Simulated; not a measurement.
# Two states of Na$_{2}$Ti$_{2}$Sb$_{2}$O

```
Sb Na Ti O
1.0
     4.23395    0.00000    0.00000
     1.89393   -8.57102    0.00000
     0.00000    0.00000   17.86256
Sb Na Ti O
2 2 2 1
Cartesian
  1.9925 -6.7744 1.2993
  4.2649 -2.0920 0.4044
  2.0534 -3.4554 2.3010
  4.0614 -6.1997 3.8363
  2.1894 -0.1745 0.9426
  4.3527 -0.6617 3.0558
  1.9732 -0.6634 3.0869
```

Method: PBE, with U_eff = 3.78 eV on Ti d (all-electron-ortho-atomic projectors); PAW, plane waves to 420 eV, 4×2×1 (shifted by 0.5, 0.5, 0 steps) mesh, fermi-dirac occupations (width 0.1 eV), atoms fixed.

State A: Ti5 up, Ti6 down (collinear spin). State B: Ti5 up, Ti6 up (collinear spin).

Which state is lower, and how do they differ?

State A is lower by 2.4 meV an atom at zero smearing.

| state | free energy (meV/atom) | largest moment in a small sphere (μB) | net moment (μB/cell) | gap on mesh (eV) | pressure (GPa) | largest force (eV/Å) |
| --- | --- | --- | --- | --- | --- | --- |
| A | 0.0 | 0.94 | 0.02 | 0.53 | -0.7 | 1.13 |
| B | 2.3 | 0.85 | 2.05 | 0.49 | -0.7 | 1.12 |

Origin: a slab in vacuum, so it need not be a known compound. Caveats: the exchange-correlation potential is rough where the density is thin; an odd or shifted mesh can miss the band edges, so this level's true gap may be smaller; no spin-orbit coupling, which can shift this gap by tenths of an eV; stress is the mean over slab and vacuum.

Run times: two timed runs behind this (inputs of 7 atoms) took 40 s of wall time each, on 4 threads (processor not recorded). The program was a development build.
